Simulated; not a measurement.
input.yaml

```yaml
crystal:
  lattice:
    - [0.0, 4.4482212577, 4.4482212577]
    - [4.4482212577, 0.0, 4.4482212577]
    - [4.4482212577, 4.4482212577, 0.0]
  atoms:
    - { symbol: Ca, position: [0.125, 0.125, 0.125] }
    - { symbol: Ca, position: [0.875, 0.875, 0.875] }
hamiltonian:
  xc: rpbe
  pseudopotentials:
    kind: paw
    paw:
      Ca: "pseudopotentials/Ca.paw"
basis:
  ecutwfc: 420
  fft_grid_basis: typed
kpoints:
  mp_grid: { grid: [7, 7, 7], shift: [0, 0, 0] }
magnetization:
  spin_polarized: false
scf:
  occupations: { method: fermi_dirac, width: 0.1 }
  lower_state_search: "off"
output:
  stress: true
  write_density: true
  write_potential: true
  elf: true
  volumetric_format: npy
```

Output

```
Engine: dft, x86_64-unknown-linux-gnu
Pseudopotentials: kind: paw
Pseudopotential: Ca, paw, valence charge 10, recommended cutoff 420 eV (normal) 
Functional definition: RPBE
  parameter kappa = 0.804
  parameter beta = 0.06672455060314922
  exchange = rpbe_x(kappa = kappa, mu = beta*pi^2/3)
  correlation = pbe_c(beta = beta)
Crystal: 2 atoms, lattice volume = 176.031 Å³
Basis set: ecut = 420 eV, 3479 PW (Γ)
Bands: 14, of which v1, the nominal top of the filled ones, is band 10 counted from 1 (9 counted from 0)
Symmetry: 48 space group operations
Space group: Fd-3m (ITA 227), of the structure as read, at distance tolerance 5.6e-5 Å
k-points: 20 of 343
Non-local potential: Ca, projectors of the file, l = 0: 3, l = 1: 2, l = 2: 2
PAW form: soft (Blöchl's): semilocal exchange-correlation on the pseudo side does not see the compensation charge
PAW frozen core: Ca, regenerated for the run's functional, and the local potential with it (the file was generated under x = pbe(κ = 0.804, μ = 0.2195149727645171), c = pbe(β = 0.06672455060314922))
PAW one-centre angular grid: Ca, 110 points (default); XC on 64 Gauss nodes
Initial density: superposition of atomic densities (neutral atoms: chi_scale 0, normalization atom), corrected by the library's trained network
Initial wavefunctions: pseudopotential atomic-orbital guess
Functional: x = rpbe, c = pbe(β = 0.06672455060314922)
SCF iter   1: F=—  HF=-3640.468372 eV  |F-HF|=—  |Δ(HF+E_count)|=         —  Δρ=1.95e-3  dr2=2.40e-2  ethr=1.77e-3  ⟨swp⟩=8.2  Hψ=4307  notcnv=0
automatic band count: the SCF goes on with 18 bands, as 14 were too few: the levels above may hold too much charge
SCF iter   2: F=—  HF=-3640.472159 eV  |F-HF|=—  |Δ(HF+E_count)|=   3.79e-3  Δρ=6.65e-4  dr2=3.56e-3  ethr=1.20e-4  ⟨swp⟩=1.9  Hψ=544  notcnv=0
SCF iter   3: F=—  HF=-3640.473027 eV  |F-HF|=—  |Δ(HF+E_count)|=   8.68e-4  Δρ=2.03e-4  dr2=3.62e-4  ethr=1.78e-5  ⟨swp⟩=2.0  Hψ=400  notcnv=0
SCF iter   4: F=—  HF=-3640.473215 eV  |F-HF|=—  |Δ(HF+E_count)|=   1.88e-4  Δρ=6.49e-5  dr2=9.14e-6  ethr=1.81e-6  ⟨swp⟩=2.0  Hψ=487  notcnv=0
SCF iter   5: F=—  HF=-3640.473312 eV  |F-HF|=—  |Δ(HF+E_count)|=   9.72e-5  Δρ=2.42e-5  dr2=1.13e-6  ethr=4.57e-8  ⟨swp⟩=2.7  Hψ=665  notcnv=0
SCF iter   6: F=-3640.473316 eV  HF=-3640.473316 eV  |F-HF|=1.10e-7  |Δ(HF+E_count)|=   3.74e-6  Δρ=4.54e-6  dr2=5.38e-8  ethr=5.00e-10  ⟨swp⟩=7.5  Hψ=2605  notcnv=0
SCF 1 converged in 6 iterations: F = -3640.473316 eV  dr2 = 5.38e-8
SCF converged after 6 iterations
Free energy (F): -3640.473316 eV
Harris-Foulkes:  -3640.473316 eV  (|F-HF|=1.10e-7)
Internal energy: -3640.368971 eV  (E = F + TS)
E sigma→0 (E₀):  -3640.421143 eV
Entropy (-TS):   -0.104345 eV (-52.172 meV/atom)
Fermi energy:    1.245657 eV
--- Per-component energies (eV) ---
  E_band       = -445.343092
  E_kinetic    = 546.021043
  E_local      = -2237.976826  (includes V_loc(G=0)·N_el)
  E_nonlocal   = 125.129120
  E_hartree    = 791.934315
  E_xc         = -269.828630
  E_vxc        = -334.760321  (∫ρ·V_xc dr)
  E_paw        = -1723.646624  (= ΣΔE_a)
  E_vpaw       = -127.616878  (= ΣTr[D̂ρ^β])
  E_aug_tail   = -0.000013  (compensation charges beyond the density's cutoff)
  E_ewald      = -871.898874
  E_core_change = -0.102483  (= ΣΔE_core)
  E_smearing   = -0.104345  (= −TS)
  E_closure    = -0.000000  (closes the sum)
  Σ components = -3640.473316   (vs F -3640.473316, Δ=0.00e0)
--- Stress (GPa, compression-positive) ---
       -0.096679      -0.000000      -0.000000
        0.000000      -0.096679      -0.000000
        0.000000      -0.000000      -0.096679
  P = ⅓ Tr σ = -0.0967 GPa (-0.967 kbar)
--- Band table (eV; the first three rows and the last of 20) ---
  k-point 0: bands = ["-42.1949", "-42.1848", "-23.1021", "-23.1021", "-23.1021", "-23.0607", "-23.0607", "-23.0607", "-1.5992", "1.8450", "1.8450", "1.8450", "2.1257", "2.1257", "2.5858", "2.5858", "2.5858", "3.7795"]
  k-point 1: bands = ["-42.1946", "-42.1852", "-23.1028", "-23.1028", "-23.1016", "-23.0613", "-23.0600", "-23.0600", "-1.4837", "1.7037", "1.8527", "1.8527", "2.1383", "2.1383", "2.3908", "2.5985", "2.5985", "3.7641"]
  k-point 2: bands = ["-42.1936", "-42.1861", "-23.1044", "-23.1044", "-23.1003", "-23.0627", "-23.0585", "-23.0585", "-1.1531", "1.1936", "1.8847", "1.8847", "2.1065", "2.1239", "2.1239", "2.6843", "2.6843", "3.6951"]
  k-point 19: bands = ["-42.1906", "-42.1892", "-23.1097", "-23.1085", "-23.0856", "-23.0775", "-23.0544", "-23.0533", "0.0036", "0.4163", "1.1669", "1.4802", "2.0303", "2.0573", "2.3345", "2.6531", "3.1116", "3.3404"]
```

The RPBE equation of state behind this (2 atoms in its input) took 1.9 s on 2 threads (processor not recorded). The program was a development build.
